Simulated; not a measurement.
Theory: DFT PBE, scalar-relativistic, plane waves, PAW. Settings: cutoff 420 eV, Γ-centred meshes spaced at most about 0.3 Å⁻¹, and about 0.25 Å⁻¹ or finer for metals (2π included), Gaussian smearing. No spin polarisation.

Temperature and zero-point effects are left out.

Compare these two cells of In2GeS2, each relaxed at this level.

A.

```
In Ge S
1.0
     3.91116    0.00000    0.00000
    -1.95558    3.38717    0.00000
     0.00000    0.00000    9.33363
In Ge S
2 1 2
Cartesian
  1.9556 1.1291 3.2856
  0.0000 2.2581 6.0480
  0.0000 0.0000 0.0000
  1.9556 1.1291 7.7932
  0.0000 2.2581 1.5404
```

B.

```
In Ge S
1.0
     3.82862    0.00000    0.00000
    -1.91431    3.31568    0.00000
     0.00000    0.00000   10.04249
In Ge S
2 1 2
Direct
  0.66667 0.33333 0.81799
  0.66667 0.33333 0.18446
  0.00000 0.00000 0.42612
  0.00000 0.00000 0.02263
  0.33333 0.66667 0.54879
```

Question: Which would you expect to be lower, and how large is the difference?

Answer: They are level within the accuracy (3 meV/atom apart, with A the lower in these runs). A has space group P-3m1 (No. 164), 24.7 Å³/atom and no gap on its mesh; B has space group P3m1 (No. 156), 25.5 Å³/atom and no gap. Counting Ge or S atoms around In (for each partner element, those within 1.25 times its shortest distance or 1.15 times the sum of covalent radii, where it is the nearest in units of that sum or under 1.3; a plus sign parts groups by distance over the sum of covalent radii; the shortest distance is added where it exceeds 1.18 times the sum of covalent radii; a slash parts the counts of unlike sites), A has In 3 and B has In 3+3 from 3.0 Å/6. In A, In is surrounded by 3 S at 2.85 Å; Ge has 6 S at 2.73 Å; around S lie 3 Ge at 2.73 Å and 3 In at 2.85 Å. In B, In on its first site has 3 S at 3.02 Å, 3 S at 3.49 Å and 7 In at 3.68–3.83 Å; Ge has 3 S at 2.53 Å; S on its first site is surrounded by 3 In at 2.74 Å and 3 In at 3.02 Å; 2 more sites not described. Origin: A, invented; B, invented, then shaken at random and relaxed again.

For metals, differences of a few meV/atom aren't resolved. No dispersion correction is applied, so the spacing and binding between layers, chains or molecules are poorly described (P3m1), and this can change margins and order among such cells. Cells relaxed within their symmetry can be saddle points.
